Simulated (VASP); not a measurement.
# Na: convergence, energy difference of two geometries

Na, Im-3m (no. 229), 1 atom in the cell. PBEsol, energy difference of two geometries; PAW potentials Na_pv (PBE set). VASP 6.6.1.

Wanted: energy difference within 0.5 meV/atom.

What the run is for: energy difference; Second geometry: volume scaled by 1.06.

The series start from Plane-wave cutoff (eV): 340; Smearing width (eV): 0.1; k-point mesh: 12 × 12 × 12; Precision mode (PREC): Accurate; Aspherical gradient terms in the spheres (LASPH): yes; Electronic algorithm: ALGO=Normal. Each series keeps the choices made before it, and each single choice may use up half of a tolerance. Times cover all steps of a run.

## Plane-wave cutoff (eV)

| Plane-wave cutoff (eV) | Energy difference (meV/atom) | Time (s) |
|---|---|---|
| 210 | 13.86 | 7.9 |
| 260 | 10.58 | 8.7 |
| 300 | 10.04 | 9.1 |
| 340 | 10.06 | 9.6 |
| 390 | 10.09 | 9.6 |
| 460 | 10.20 | 21 |
| 550 | 10.15 | 24 |
| 650 (reference) | 10.12 | 21 |

Chosen: 300, the loosest value from which every tighter one stays within half of the tolerance.

## Smearing width (eV)

| Smearing width (eV) | Energy difference (meV/atom) | Time (s) |
|---|---|---|
| 0.4 | 10.04 | 9.2 |
| 0.3 | 10.02 | 9.1 |
| 0.2 | 10.03 | 9.1 |
| 0.15 | 10.03 | 9.0 |
| 0.1 | 10.04 | 9.1 |
| 0.05 (reference) | 10.03 | 9.1 |

Chosen: 0.4.

These runs use the 12 × 12 × 12 mesh, and narrower widths need denser meshes.

## k-point mesh

| k-point mesh | Energy difference (meV/atom) | Time (s) |
|---|---|---|
| 4 × 4 × 4 | 5.94 | 3.1 |
| 5 × 5 × 5 | 9.82 | 3.4 |
| 6 × 6 × 6 | 8.79 | 3.9 |
| 8 × 8 × 8 | 9.69 | 5.1 |
| 10 × 10 × 10 | 9.95 | 5.8 |
| 12 × 12 × 12 | 10.04 | 9.2 |
| 14 × 14 × 14 | 10.19 | 10 |
| 17 × 17 × 17 | 10.13 | 15 |
| 20 × 20 × 20 (reference) | 10.18 | 22 |

Chosen: 10 × 10 × 10.

## Precision mode (PREC)

| Precision mode (PREC) | Energy difference (meV/atom) | Time (s) |
|---|---|---|
| SingleN | 10.69 | 2.9 |
| Normal | 9.91 | 3.0 |
| Accurate (reference) | 9.95 | 5.8 |

Chosen: Normal.

## Aspherical gradient terms in the spheres (LASPH)

| Aspherical gradient terms in the spheres (LASPH) | Energy difference (meV/atom) | Time (s) |
|---|---|---|
| yes | 9.91 | 3.0 |
| no | 9.91 | 2.7 |

Chosen: yes; no other choice that stays within half of the tolerance saves 30 % of the time.

## Electronic algorithm

| Electronic algorithm | Energy difference (meV/atom) | Time (s) |
|---|---|---|
| ALGO=Normal | 9.91 | 3.0 |
| ALGO=Fast | 9.91 | 3.7 |
| ALGO=VeryFast | 9.91 | 4.6 |
| ALGO=All ISEARCH=1 | 9.91 | 4.5 |
| ALGO=All ISEARCH=0 | 9.91 | 4.4 |
| ALGO=Damped TIME=0.4 | 9.91 | 4.5 |
| ALGO=Damped TIME=0.1 | 9.91 | 5.8 |
| ALGO=Old Fast | 9.91 | 3.5 |

Chosen: ALGO=Normal.

## All choices together

| Input | Energy difference (meV/atom) | Time (s) |
|---|---|---|
| the program's defaults (naive) | 8.59 | 1.6 |
| chosen settings | 9.91 | 3.0 |
| reference settings throughout | 10.25 | 55 |

The tolerance is met.

## The input

INCAR:
```
ALGO = Normal
EDIFF = 1E-6
ENCUT = 300
GGA = PS
GGA_COMPAT = False
ISIF = 2
ISMEAR = 1
LASPH = True
LCHARG = False
LREAL = False
LWAVE = False
NELM = 120
PREC = Normal
SIGMA = 0.4
```

KPOINTS:
```
Automatic mesh
0
Gamma
  10 10 10
  0 0 0
```

POSCAR.step1:
```
Na
1.0
   -2.1410000000      2.1410000000      2.1410000000
    2.1410000000     -2.1410000000      2.1410000000
    2.1410000000      2.1410000000     -2.1410000000
Na
1
Direct
    0.0000000000      0.0000000000      0.0000000000
```

POSCAR.step2:
```
Na
1.0
   -2.1829910528      2.1829910528      2.1829910528
    2.1829910528     -2.1829910528      2.1829910528
    2.1829910528      2.1829910528     -2.1829910528
Na
1
Direct
    0.0000000000      0.0000000000      0.0000000000
```

Commands (each step's output is kept before the next begins):
```
cat potpaw_PBE.64/Na_pv/POTCAR > POTCAR
cp POSCAR.step1 POSCAR
mpirun -np 1 vasp_std > vasp.out
cp POSCAR.step2 POSCAR
mpirun -np 1 vasp_std > vasp.out
```

The chosen input took VASP 6.6.1 3.0 s on 1 core (Intel Xeon Platinum 8259CL @ 2.50GHz (Skylake/Cascade Lake)), a shared host.

## An input that fails: tetrahedra on too few k points

VASP's message: IBZKPT: tetrahedron method fails for NKPT<4. NKPT = 1.

k mesh: 12 × 12 × 12 becomes 1 × 1 × 1.

Changes against the starting input:
```
- ISMEAR = 1
- NELM = 120
+ ISMEAR = -5
+ NELM = 97
```
